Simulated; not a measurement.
## SiO₂: ¹⁷O NMR of the central transition

Cell: an entry of the Crystallography Open Database (COD; perhaps a calculated or model structure) whose atoms were relaxed with PBE, the cell held.

```yaml
crystal:
  lattice:
    - [-5.10850, 3.97895, 2.47825]
    - [5.10850, -3.97895, 2.47825]
    - [5.10850, 3.97895, -2.47825]
  atoms:
    - { symbol: Si, position: [0.85778, 0.60261, 0.46078] }
    - { symbol: Si, position: [0.14183, 0.39700, 0.53922] }
    - { symbol: Si, position: [0.85778, 0.89700, 0.75517] }
    - { symbol: Si, position: [0.14183, 0.10261, 0.24483] }
    - { symbol: O, position: [0.87583, 0.76539, 0.27173] }
    - { symbol: O, position: [0.49366, 0.60410, 0.72827] }
    - { symbol: O, position: [0.87583, 0.10410, 0.61044] }
    - { symbol: O, position: [0.49366, 0.26539, 0.38956] }
    - { symbol: O, position: [0.97735, 0.79563, 0.68173] }
    - { symbol: O, position: [0.11390, 0.29563, 0.31827] }
    - { symbol: O, position: [0.09069, 0.59069, 0.50000] }
    - { symbol: O, position: [0.09069, 0.09069, 0.00000] }
```

Atom numbers follow the list; atoms alike are taken as one site, whose name carries the number of the first.

Computed with an electronic-structure code: DFT, r2SCAN, plane waves and PAW, scalar-relativistic, 500 eV cutoff, Γ-centred 5×5×5 k-points, Fermi–Dirac smearing 0.02 eV.

¹⁷O has I = 5/2 and Q = -25.58 mb (Pyykkö 2018); at 16.4 T its Larmor frequency is ν₀ = 94.7 MHz. Only the quadrupole interaction is simulated: positions count from each site's isotropic chemical shift, and J coupling is left out, as are shift anisotropy and dipolar coupling, which fast spinning averages.

**Question.** Simulate the second-order pattern (fast magic-angle spinning, Gaussian broadening 0.2 kHz) of site O11 (2 Si at 1.61 Å, angle 147°).

**Answer.** The calculation gives C_Q = -5.82 MHz and η = 0.18, so ν_Q = 0.872 MHz and the centre of gravity lies at -22.9 ppm (-2.17 kHz).

offset (kHz), height and a bar:
```
   -5.641          0 
   -5.501          1 
   -5.362          4 #
   -5.222          7 ##
   -5.083          7 ##
   -4.943          7 ##
   -4.803          7 ##
   -4.664          7 ##
   -4.524          8 ##
   -4.385          8 ##
   -4.245          8 ##
   -4.106          8 ##
   -3.966          8 ###
   -3.827         10 ###
   -3.687         20 ######
   -3.548         42 #############
   -3.408         56 #################
   -3.268         74 ######################
   -3.129         87 ##########################
   -2.989         72 ######################
   -2.850         61 ##################
   -2.710         56 #################
   -2.571         53 ################
   -2.431         51 ###############
   -2.292         51 ###############
   -2.152         51 ###############
   -2.013         51 ###############
   -1.873         53 ################
   -1.733         55 ################
   -1.594         58 #################
   -1.454         63 ###################
   -1.315         72 #####################
   -1.175         90 ###########################
   -1.036        100 ##############################
   -0.896         82 #########################
   -0.757         68 ####################
   -0.617         53 ################
   -0.478         21 ######
   -0.338          2 #
   -0.198          0
```

At O11 V_zz runs parallel to the line that joins its two neighbours (within 1°).

The largest force is 0.4 eV/Å, so the atoms aren't at the calculated equilibrium and relaxing them would move these values.

Run time: the run behind this (12 atoms in its input) needed 59 s of wall time on one thread of Arm Neoverse V2. Launch command: `dft run input.yaml --threads 1 --pin off --max-ram 2560MiB --backend cpu --events-out ev --progress --plain --runs-dir out`. The host was shared with other jobs. The program was a development build.
